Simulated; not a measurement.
Computed with DFT PBE, scalar-relativistic, plane waves, PAW. All cells share a 420 eV cutoff and Γ-centred k meshes spaced at most about 0.3 Å⁻¹ (about 0.25 or finer for metals, 2π included). No spin polarisation.

These are static total energies at zero pressure.

Two relaxed structures of Li₂HRh₂:

1.

```cif
data_structure
_symmetry_space_group_name_H-M 'R-3m:H'
_symmetry_Int_Tables_number 166
_cell_length_a 2.6979
_cell_length_b 2.6979
_cell_length_c 27.1874
_cell_angle_alpha 90.000
_cell_angle_beta 90.000
_cell_angle_gamma 120.000
_cell_volume 171.38
loop_
_atom_site_label
_atom_site_type_symbol
_atom_site_symmetry_multiplicity
_atom_site_Wyckoff_symbol
_atom_site_fract_x
_atom_site_fract_y
_atom_site_fract_z
_atom_site_occupancy
Li1 Li 6 c 0.00000 0.00000 0.12376 1
H1 H 3 b 0.33333 0.66667 0.16667 1
Rh1 Rh 6 c 0.66667 0.33333 0.04015 1
```

2.

```cif
data_structure
_symmetry_space_group_name_H-M 'P-3m1'
_symmetry_Int_Tables_number 164
_cell_length_a 2.6979
_cell_length_b 2.6979
_cell_length_c 9.0515
_cell_angle_alpha 90.000
_cell_angle_beta 90.000
_cell_angle_gamma 120.000
_cell_volume 57.05
loop_
_atom_site_label
_atom_site_type_symbol
_atom_site_symmetry_multiplicity
_atom_site_Wyckoff_symbol
_atom_site_fract_x
_atom_site_fract_y
_atom_site_fract_z
_atom_site_occupancy
Li1 Li 2 d 0.66667 0.33333 0.87066 1
H1 H 1 a 0.00000 0.00000 0.00000 1
Rh1 Rh 2 d 0.66667 0.33333 0.37961 1
```

Problem. Which would you expect to be lower, and how large is the difference?

Solution. They are level within the accuracy (5 meV/atom apart, with cell 2 the lower in these runs). Cell 1 has space group R-3m (No. 166), 11.4 Å³/atom and no gap on its mesh; cell 2 has space group P-3m1 (No. 164), 11.4 Å³/atom and no gap. In cell 1, Li is surrounded by 3 H at 1.95 Å, 9 Li at 2.70–2.81 Å and 3 Rh at 2.76 Å; H is surrounded by 6 Li at 1.95 Å; Rh has 9 Rh at 2.68–2.70 Å and 3 Li at 2.76 Å. In cell 2, Li has 3 H at 1.95 Å, 9 Li at 2.70–2.81 Å and 3 Rh at 2.75 Å; around H lie 6 Li at 1.95 Å; Rh is surrounded by 9 Rh at 2.68–2.70 Å and 3 Li at 2.75 Å. Both come from invented guesses.

The k mesh leaves some 4 meV/atom of noise in the energy of each metallic cell. With hydrogen, zero-point motion can shift such differences by 10 meV/atom or more. Cells relaxed within their symmetry can be saddle points.
